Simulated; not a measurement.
**HfOs (CsCl-type structure)**

The computed numbers are results of PBE, scalar-relativistic (no spin polarisation) in a plane-wave PAW code at 420 eV, Γ-centred 10×10×10 mesh, 0.05 eV Gaussian smearing; PAW files: the program's generated set soft_2.

```yaml
crystal:
  lattice:
    - [3.25962, 0.00000, 0.00000]
    - [0.00000, 3.25962, 0.00000]
    - [0.00000, 0.00000, 3.25962]
  atoms:
    - { symbol: Hf, position: [0.00000, 0.00000, 0.00000] }
    - { symbol: Os, position: [0.50000, 0.50000, 0.50000] }
```

The start was a prototype's sites filled with these elements; the Crystallography Open Database holds the compound in this structure.

The cell is relaxed to zero pressure at this level.

The cell has space group Pm-3m (read at 0.01 Å). In it the stress is 0.00, 0.00, 0.00, 0.00, 0.00, 0.00 GPa and the largest force component 0.000 eV/Å. Each change below starts from this cell, without further relaxation. Stress is in GPa, positive in compression, in the order xx, yy, zz, yz, xz, xy; energies are counted from the cell above and are free energies with the smearing's entropy, which match forces and stress in a metal.

Problem. What happens when atom 1 (Hf) is moved by 0.12 Å along x?

Solution. The energy changes by 56.0 meV per cell, and the force on it along the shift is -0.934 eV/Å (−F/u = 7.78 eV/Å²). Stress: 0.90, 1.35, 1.35, 0.00, 0.00, 0.00.
```
atom  Fx (eV/Å)     Fy     Fz
 Hf1     -0.934  0.000  0.000
 Os2      0.934  0.000  0.000
```
In a harmonic crystal the energy would rise by −½F·u = ½ × 7.78 × 0.12² eV = 56.0 meV, which matches.

Problem. What happens when atom 1 (Hf) is moved by 0.20 Å along y?

Solution. The energy changes by 155.7 meV per cell, and the force on it along the shift is -1.536 eV/Å (−F/u = 7.68 eV/Å²). Stress: 3.57, 2.28, 3.57, 0.00, 0.00, 0.00.
```
atom  Fx (eV/Å)      Fy     Fz
 Hf1      0.000  -1.536  0.000
 Os2      0.000   1.536  0.000
```
In a harmonic crystal the energy would rise by −½F·u = ½ × 7.68 × 0.20² eV = 153.6 meV, which matches.

Problem. What stress follows from an engineering strain of -2 % in xy, atoms carried along?

Solution. 0.07, 0.07, 0.13, 0.00, 0.00, 2.18 GPa; the energy changes by 4.7 meV per cell.
The change of the stress over the strain gives a clamped-atom stiffness of about 109 GPa for this component.
In a harmonic crystal the energy would rise by V(½Cε² − σ₀ε), with σ₀ the stress of the unstrained cell, = 4.7 meV, which matches.

Problem. What stress follows from an engineering strain of -2 % in yz, atoms carried along?

Solution. 0.13, 0.07, 0.07, 2.18, 0.00, 0.00 GPa; the energy changes by 4.7 meV per cell.
The change of the stress over the strain gives a clamped-atom stiffness of about 109 GPa for this component.
In a harmonic crystal the energy would rise by V(½Cε² − σ₀ε), with σ₀ the stress of the unstrained cell, = 4.7 meV, which matches.

Problem. All atoms and the cell are disturbed at random:
```xyz
2
Lattice="3.2016 -0.0023 -0.0287 -0.0023 3.2427 0.0050 -0.0287 0.0050 3.2694" Properties=species:S:1:pos:R:3 pbc="T T T"
Hf   -0.0083    0.0182    0.0170
Os    1.5936    1.6045    1.6059
```
Give the energy change, the stress and the forces.

Solution. 31.8 meV per cell; stress 8.06, 4.42, 2.17, -0.26, 2.03, 0.10 GPa.
```tsv
atom	Fx (eV/Å)	Fy	Fz
Hf1	0.127	-0.315	-0.284
Os2	-0.127	0.315	0.284
```

Problem. All atoms and the cell are disturbed at random:
```xyz
2
Lattice="3.1926 -0.0270 -0.0299 -0.0270 3.2506 0.0040 -0.0299 0.0040 3.2704" Properties=species:S:1:pos:R:3 pbc="T T T"
Hf   -0.1369   -0.0572    0.0301
Os    1.7048    1.6710    1.5922
```
Give the energy change, the stress and the forces.

Solution. 428.2 meV per cell; stress 12.97, 11.70, 12.27, -1.13, 0.43, 4.97 GPa.
```tsv
atom	Fx (eV/Å)	Fy	Fz
Hf1	2.285	1.206	-0.444
Os2	-2.285	-1.206	0.444
```

No spin–orbit coupling, a notable omission for heavy elements.

Displacing Hf against Os meets a strong restoring force, so the cubic cell is a local minimum against this relative motion, which is the zone-centre optical mode. The ratio −F/u falls only from 7.78 to 7.68 eV/Å² at the larger shift, a weak softening. The stiffness probably reflects directional d–d bonding between an early and a late transition metal, whose combined electron count largely fills bonding states and leaves antibonding ones mostly empty. The shifts also produce compressive stress along all axes: half of the Hf–Os contacts shorten while the others lengthen, and the steeper repulsion on the short side favours expansion.

Both atoms sit at inversion centres, so a uniform strain induces no internal displacement to first order. The clamped-atom shear stiffness of about 109 GPa is therefore also the relaxed-atom elastic constant C₄₄. These distortions keep the two-atom periodicity and so do not test phonon instabilities away from the zone centre.

Timing: 7 timed runs behind this (PBE single point; inputs of 2 atoms) took 4.2 to 21 s of wall time each (median 5.2 s), on 2 threads (processor not recorded). The program was a development build.
